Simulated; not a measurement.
Mo₃WSe₈: computed properties

Theory: DFT PBE, scalar-relativistic, plane waves, PAW.

Settings: cutoff 420 eV, Γ-centred mesh 12×12×1 on the computed 12-atom cell, Gaussian smearing of 0.02 eV; no spin polarisation.

The structure is relaxed at this level of theory with its symmetry kept, and needn't be the ground state of this composition.

Space group P-6m2 (No. 187), hexagonal, a = 3.321 Å, c = 29.638 Å. Mo on a site of symmetry -6m2 has 6 Se at 2.54 Å; Mo on a site of symmetry 3m has 6 Se at 2.54 Å; W is surrounded by 6 Se at 2.55 Å; around Se on its first site lie 3 Mo at 2.54 Å; Se on its second site has 3 Mo at 2.54 Å; Se on its third site has 3 Mo at 2.54 Å; 1 more site not described.

- Volume per atom: 23.59 Å³
- Formation energy from the elements' standard states (uncorrected): -0.653 eV/atom
- Kohn–Sham band gap: 1.23 eV
- Orbital (Löwdin) character of the top 1 eV of the valence band: Mo 4d 49 %, Se 4p 32 %, W 5d 16 %
- Orbital (Löwdin) character of the lowest 1 eV of the conduction band: Mo 4d 57 %, Se 4p 30 %, W 5d 8 %

Spin-orbit coupling is left out, which matters for the bands of heavy elements. The cell holds layers, chains or molecules and no dispersion correction was added, so their binding is poorly described.

A magnetic start lost its moments in a first run, so spin was left out; other magnetic orders weren't tried.

The cell was found from a structure generator's guess, not taken from experiment. Kohn–Sham gaps at this level usually fall short of measured ones. Löwdin shares on free-atom orbitals overweight diffuse shells in the empty bands.

Wall time of the runs with 12 atoms in the input, where recorded: PBE cell relaxation, 11 s; PBE single point (2 runs), 6.8 to 44 s each. They ran on 4 threads of AMD EPYC 9R45 (Zen 5). Launch command: `dft run input.yaml --threads 4 --pin off --max-ram 8192MiB --backend cpu --events-out ev --progress --plain --runs-dir out`. This isn't a like-for-like benchmark. The hosts were shared, so the times are rough. The program was a development build.
